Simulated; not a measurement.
## TaP: rattling a relaxed structure

The structure comes from a generated guess, relaxed at this level; another structure or a mixture of phases may lie lower.

All numbers below come from an electronic-structure code, DFT PBE, scalar-relativistic, plane waves, PAW. Settings: cutoff 420 eV, Γ-centred mesh 24×24×12 on the computed 2-atom cell, Gaussian smearing of 0.10 eV; no spin polarisation.

The cell below (2 atoms, space group P6/mmm (No. 191)) is relaxed within its symmetry.

```
Ta P
1.0
     2.91870    0.00000    0.00000
    -1.45935    2.52767    0.00000
     0.00000    0.00000    4.95067
Ta P
1 1
Direct
  0.00000 0.00000 0.50000
  0.00000 0.00000 0.00000
```

For the test a repeat of it with 8 atoms (edges 2.92, 5.06, 9.90 Å) was strained at random (σ = 1.5 % a component), the atoms were moved at random (σ = 0.10 Å), and all was relaxed again on a coarse 8×4×2 mesh (in the run’s order of axes) with 0.20 eV smearing, with no symmetry imposed.

Spin–orbit coupling, which can matter for Ta, is left out.

Task: Does it come back?

Result: It doesn't return. The energy falls by 1073 meV/atom on that mesh, the volume changes by -7.4 %, and the end has space group P2_1/m (No. 11) at a loose tolerance. Relaxed again on an 8×12×6 mesh with 0.10 eV smearing, the new structure lies 1078 meV/atom below the first (mesh in the axes of the run's cell; the cell below is made exact in the group named). Space group P2_1/m (No. 11), monoclinic, a = 4.777 Å, b = 3.267 Å, c = 8.917 Å, β = 103.4°. Ta on its first site has 6 P at 2.45–2.62 Å; around Ta on its second site lie 4 P at 2.47–2.60 Å and 2 Ta at 3.00 Å; P on its first site is surrounded by 5 Ta at 2.47–2.62 Å; P on its second site has 5 Ta at 2.45–2.60 Å.

```cif
data_structure
_symmetry_space_group_name_H-M 'P2_1/m'
_symmetry_Int_Tables_number 11
_cell_length_a 4.7772
_cell_length_b 3.2667
_cell_length_c 8.9173
_cell_angle_alpha 90.000
_cell_angle_beta 103.446
_cell_angle_gamma 90.000
_cell_volume 135.34
loop_
_atom_site_label
_atom_site_type_symbol
_atom_site_symmetry_multiplicity
_atom_site_Wyckoff_symbol
_atom_site_fract_x
_atom_site_fract_y
_atom_site_fract_z
_atom_site_occupancy
Ta1 Ta 2 e 0.78947 0.75000 0.57875 1
Ta2 Ta 2 e 0.75807 0.25000 0.07488 1
P1 P 2 e 0.15147 0.75000 0.18670 1
P2 P 2 e 0.32132 0.75000 0.64583 1
```

Wall time of the runs, where recorded: PBE single point (8 atoms), 4.5 s; PBE cell relaxation (3 runs, 2 to 8 atoms), 28 s to 2.4 min each. They ran on one thread of AMD EPYC 9R45 (Zen 5). Launch command: `dft run input.yaml --threads 1 --pin off --max-ram 2048MiB --backend cpu --events-out ev --progress --plain --runs-dir out`. Each time covers all that its run computed. The hosts were shared, so the times are rough. The program was a development build.
